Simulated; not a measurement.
Method: DFT PBE, scalar-relativistic, plane waves, PAW. Settings: cutoff 420 eV, Γ-centred meshes spaced at most about 0.3 Å⁻¹, and about 0.25 Å⁻¹ or finer for metals (2π included), Gaussian smearing. Collinear spin in cells that started with moments and kept them past the coarse steps, no spin elsewhere.

Each of these unrelaxed guesses is relaxed in cell and atoms within its symmetry. A guess keeps its type if space group and coordination stay and the shape of the cell changes little (axis ratios within about 15 %, angles within 6°); the volume may change.

1. Te3MoF (collinear spin from parallel moments)

```cif
data_structure
_symmetry_space_group_name_H-M 'P4/mmm'
_symmetry_Int_Tables_number 123
_cell_length_a 5.9382
_cell_length_b 5.9382
_cell_length_c 4.3307
_cell_angle_alpha 90.000
_cell_angle_beta 90.000
_cell_angle_gamma 90.000
_cell_volume 152.71
loop_
_atom_site_label
_atom_site_type_symbol
_atom_site_symmetry_multiplicity
_atom_site_Wyckoff_symbol
_atom_site_fract_x
_atom_site_fract_y
_atom_site_fract_z
_atom_site_occupancy
Te1 Te 2 f 0.50000 0.00000 0.00000 1
Te2 Te 1 a 0.00000 0.00000 0.00000 1
Mo1 Mo 1 c 0.50000 0.50000 0.00000 1
F1 F 1 d 0.50000 0.50000 0.50000 1
```

2. RbSrO3 (collinear spin from parallel moments)

```cif
data_structure
_symmetry_space_group_name_H-M 'P42_12'
_symmetry_Int_Tables_number 90
_cell_length_a 7.2275
_cell_length_b 7.2275
_cell_length_c 5.1106
_cell_angle_alpha 90.000
_cell_angle_beta 90.000
_cell_angle_gamma 90.000
_cell_volume 266.96
loop_
_atom_site_label
_atom_site_type_symbol
_atom_site_symmetry_multiplicity
_atom_site_Wyckoff_symbol
_atom_site_fract_x
_atom_site_fract_y
_atom_site_fract_z
_atom_site_occupancy
Rb1 Rb 2 b 0.00000 0.00000 0.50000 1
Sr1 Sr 2 c 0.50000 0.00000 0.01768 1
O1 O 4 e 0.76772 0.76772 0.00000 1
O2 O 2 c 0.50000 0.00000 0.50000 1
```

3. Zr6BiC2

```cif
data_structure
_symmetry_space_group_name_H-M 'P4/mmm'
_symmetry_Int_Tables_number 123
_cell_length_a 6.6047
_cell_length_b 6.6047
_cell_length_c 4.6703
_cell_angle_alpha 90.000
_cell_angle_beta 90.000
_cell_angle_gamma 90.000
_cell_volume 203.73
loop_
_atom_site_label
_atom_site_type_symbol
_atom_site_symmetry_multiplicity
_atom_site_Wyckoff_symbol
_atom_site_fract_x
_atom_site_fract_y
_atom_site_fract_z
_atom_site_occupancy
Zr1 Zr 4 j 0.25000 0.25000 0.00000 1
Zr2 Zr 2 e 0.00000 0.50000 0.50000 1
Bi1 Bi 1 d 0.50000 0.50000 0.50000 1
C1 C 2 f 0.00000 0.50000 0.00000 1
```

**Question.** Which keep their type?

**Answer.** Guesses 1 and 3 keep their type.

```json
{"guess": "1", "kept": "yes", "start group": "P4/mmm", "end group": "P4/mmm", "V start (Å³/atom)": "30.5", "V end": "28.4", "b/a and c/a, end over start": "1.00, 0.96", "nearest neighbours start": "F 2, Mo 2, Te 4", "nearest neighbours end": "F 2, Mo 2, Te 4"}
{"guess": "2", "kept": "no", "start group": "P42_12", "end group": "P4/mbm", "V start (Å³/atom)": "26.7", "V end": "19.3", "b/a and c/a, end over start": "-", "nearest neighbours start": "O 2, Rb 12, Sr 6", "nearest neighbours end": "O 1/6, Rb 8, Sr 6"}
{"guess": "3", "kept": "yes", "start group": "P4/mmm", "end group": "P4/mmm", "V start (Å³/atom)": "22.6", "V end": "21.1", "b/a and c/a, end over start": "1.00, 1.01", "nearest neighbours start": "Bi 12, C 6, Zr 2", "nearest neighbours end": "Bi 12, C 6, Zr 2"}
```

Neighbours count within 15 % of an atom's shortest distance; end groups are read at 0.02 Å (0.05 Å in metals).

Spin–orbit coupling, which can matter for Bi and Te, is left out. Another magnetic order may lie lower. Cells relaxed within their symmetry can be saddle points.

In counts of neighbours, a slash parts the counts of unlike sites.

Time and hardware: 3 of the runs behind this (PBE cell relaxation; inputs of 5 to 10 atoms) took 2.3 to 4.9 min of wall time each, on one thread of Arm Neoverse V2. Launch command: `dft run input.yaml --threads 1 --pin off --max-ram 2560MiB --backend cpu --events-out ev --progress --plain --runs-dir out`. The hosts were shared, so the times are rough. The program was a development build.
